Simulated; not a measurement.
Formation energy of ZrS in the rocksalt structure

The computed numbers are results of PBE, scalar-relativistic (no spin polarisation) in a plane-wave PAW code at 420 eV, Γ-centred 12×12×12 mesh, 0.05 eV Gaussian smearing; PAW files: the program's generated set soft_2.

The compound is reported in the structure type of the start.

It takes space group Fm-3m (No. 225, cubic). Conventional cell: a = 5.227 Å, b = 5.227 Å, c = 5.227 Å, α = 90.00°, β = 90.00°, γ = 90.00°. Zr (site symmetry m-3m) is surrounded by 6 S at 2.61 Å. S (site symmetry m-3m) is surrounded by 6 Zr at 2.61 Å. (Shells end 15 % past the nearest neighbour.)

The elements were computed in their standard states with the same datasets, cutoff and functional. Total energies depend on the potentials used, so only differences within one code and one set of settings carry meaning.

Energy of the relaxed cell (2 atoms, smearing extrapolated to zero): -5088.680 eV. Elements, in eV/atom: Zr -4183.837, S -902.059.

**Question.** What is the formation energy?

**Answer.** [-5088.680 − (1 × -4183.837 + 1 × -902.059)] / 2 = -1.39 eV/atom, or -134 kJ per mole of atoms.

The value is for 0 K, without zero-point energy. Uncorrected semilocal values for oxides, chalcogenides and halides often miss by tenths of an eV an atom. A negative value shows stability against the elements alone, not against other compounds or structures.

A formal count (Zr⁴⁺, S²⁻) leaves 2 electrons a formula unit beyond the anions' closed shells. They go into the bands above the anion p states, which fits the metal found.

Timing: the PBE single point behind this (2 atoms in its input) took 5.4 s of wall time on 4 threads of Arm Neoverse V1, with a peak memory of 0.36 GiB. The command was `dft run input.yaml --threads 4 --pin off --max-ram 7168MiB --backend cpu --events-out ev --progress --plain --runs-dir out`. The host was shared, so the time is rough. The program was a development build.
